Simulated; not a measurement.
This input for zincblende-structured PbS was spoiled on purpose:

```yaml
crystal:
  lattice:
    - [0.0, 3.3008065408, 3.3008065408]
    - [3.3008065408, 0.0, 3.3008065408]
    - [3.3008065408, 3.3008065408, 0.0]
  atoms:
    - { symbol: Pb, position: [0.0, 0.0, 0.0] }
    - { symbol: S, position: [0.25, 0.25, 0.25] }
basis:
  ecutwfc: 500
  ecutrho_ratio: 4
kpoints:
  mp_grid: { grid: [6, 6, 6] }
hamiltonian:
  xc: r2scan
scf:
  max_iter: 80
output:
  forces: true
  stress: true
```

Launched as:
```sh
dft run input.yaml --threads 2 --pin off --max-ram 2662MiB --backend cpu --events-out ev --progress --plain --runs-dir out
```

What is wrong with it?

No occupation method. Against the sound input: scf.occupations: {"method": "gaussian", "width": 0.05} → null (the cap on iterations is only a precaution).

What the program printed:

```
Error: YAML parse error: `scf.occupations.method` is required: fixed only where the cell keeps a band gap throughout the run, explicit beside scf.occupations.values (under evaluate: without them), else a smearing such as fermi_dirac (scf.occupations.width is optional; its entry in the input reference gives the default)
```

The input was refused before any iteration. Run time: 0.02 s on 2 threads of Arm Neoverse V1, on a shared host, peak memory 0.022 GiB. The run before the change (r²SCAN, 500 eV, 6×6×6 mesh) gave:

| run | P (GPa) | gap on the mesh (eV) | cell moment (μB) | largest force component (eV/Å) |
| --- | --- | --- | --- | --- |
| sound | 0.0 | 1.07 | – | 0.000 |

This is a trial structure; measured cells of the compound in the Crystallography Open Database are in space groups C2/m, Fm-3m (rock salt).

Of that run: Semilocal functionals underestimate band gaps, commonly by a third or more.
